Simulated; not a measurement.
Structure relaxation of ZrSb3

Level of theory: DFT PBE, scalar-relativistic, plane waves, PAW. Cutoff 420 eV, Γ-centred k mesh, Gaussian smearing, no spin polarisation in the final step.

The start puts ZrSb3 on the BiF3 (D0_3) structure type (Fm-3m, No. 225), with Zr in place of Bi, Sb in place of F, at a guessed volume.

```yaml
crystal:
  lattice:
    - [0.00000, 3.84922, 3.84922]
    - [3.84922, 0.00000, 3.84922]
    - [3.84922, 3.84922, 0.00000]
  atoms:
    - { symbol: Zr, position: [0.00000, 0.00000, 0.00000] }
    - { symbol: Sb, position: [0.50000, 0.50000, 0.50000] }
    - { symbol: Sb, position: [0.25000, 0.25000, 0.25000] }
    - { symbol: Sb, position: [0.75000, 0.75000, 0.75000] }
```

Cell and atoms relax at zero pressure; the relaxation can't lower the symmetry of the start. After a coarse first stage the cell is made exact in the group found at 0.06 Å.

The zero of energy is the elements' standard structures at the same level; no fitted shifts are applied.

(1) What does it relax into?

(2) What are its volume, energy, density and gap?

Results:

(1) It keeps Fm-3m (No. 225). The result has the BiF3 (D0_3) structure. Conventional cell: a = 7.395 Å. Zr is coordinated by 8 Sb at 3.20 Å and 6 Sb at 3.70 Å; Sb on Wyckoff site b (1 atom of the primitive cell) has 8 Sb at 3.20 Å and 6 Zr at 3.70 Å; Sb on Wyckoff site c (2 atoms of the primitive cell) is coordinated by 4 Sb at 3.20 Å, 4 Zr at 3.20 Å and 6 Sb at 3.70 Å.

```
Zr Sb
1.0
     0.00000    3.69755    3.69755
     3.69755    0.00000    3.69755
     3.69755    3.69755    0.00000
Zr Sb
1 3
Cartesian
  0.0000 0.0000 0.0000
  3.6976 3.6976 3.6976
  1.8488 1.8488 1.8488
  5.5463 5.5463 5.5463
```

(2) The volume per atom is 25.28 Å³. The density is 7.50 g/cm³ and the energy over the elements is 0.09 eV/atom. The gap on the 12×12×12 mesh is 0 eV (a metal).

The final run used a 12×12×12 mesh on its 4-atom cell and 0.10 eV smearing. The k mesh leaves about 4 meV/atom of noise in metals. Spin–orbit coupling is left out. A structure relaxed within its symmetry needn't be a true minimum. The steps took about 70 core-seconds in all.

Cost: 3 runs of about 1.1 core-minutes in all, on Arm Neoverse V2 (shared hosts).